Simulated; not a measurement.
Computed with an electronic-structure code, DFT PBE, scalar-relativistic, plane waves, PAW. Settings: cutoff 420 eV, Γ-centred meshes spaced at most about 0.3 Å⁻¹, and about 0.25 Å⁻¹ or finer for metals (2π included), Gaussian smearing. No spin polarisation.

All energies are static (0 K, no zero-point motion).

Two forms of Sc₂AlAs₃ were relaxed alike.

A.

```
CELL_PARAMETERS angstrom
3.83368 0.00000 0.00000
0.00000 3.83368 0.00000
0.00000 0.00000 7.87772
ATOMIC_POSITIONS crystal
Sc 0.00000 0.50000 0.68922
Sc 0.50000 0.00000 0.31078
Al 0.00000 0.00000 0.00000
As 0.50000 0.50000 0.00000
As 0.00000 0.50000 0.33497
As 0.50000 0.00000 0.66503
```

B.

```
CELL_PARAMETERS angstrom
5.99623 0.00000 0.00000
-2.99812 5.19289 0.00000
0.00000 0.00000 4.15092
ATOMIC_POSITIONS crystal
Sc 0.33333 0.66667 0.00000
Sc 0.66667 0.33333 0.00000
Al 0.00000 0.00000 0.00000
As 0.50000 0.00000 0.50000
As 0.00000 0.50000 0.50000
As 0.50000 0.50000 0.50000
```

Problem. Which would you expect to be lower, and how large is the difference?

Solution. A is lower, by 257 meV/atom. A has space group P-4m2 (No. 115), 19.3 Å³/atom and no gap on its mesh; B has space group P6/mmm (No. 191), 21.5 Å³/atom and no gap. Counting As atoms around Al and Sc (those within 1.25 times the shortest such distance or 1.15 times the sum of covalent radii, 1.27 where that leaves under three; a plus sign parts nearer from farther groups; the shortest distance is added where it exceeds 1.18 times the sum of covalent radii), A has Sc 5+2, Al 4+4 and B has Sc 6, Al 12 from 3.6 Å. The denser one is the lower, and pressure would at first widen the difference. In A, Sc is surrounded by 5 As at 2.72–2.79 Å, 2 Al at 3.11 Å and 2 As at 3.11 Å; Al is surrounded by 4 As at 2.71 Å, 4 Sc at 3.11 Å and 4 As at 3.26 Å; around As on a site of symmetry -4m2 lie 4 Al at 2.71 Å, 4 Sc at 3.11 Å and 4 As at 3.26 Å; 1 more site not described. In B, around Sc lie 6 As at 2.70 Å, 3 Sc at 3.46 Å and 3 Al at 3.46 Å; Al is surrounded by 6 Sc at 3.46 Å and 12 As at 3.65 Å; As is surrounded by 4 Sc at 2.70 Å, 4 As at 3.00 Å and 4 Al at 3.65 Å. Both come from invented guesses.

Cells relaxed within their symmetry can be saddle points.
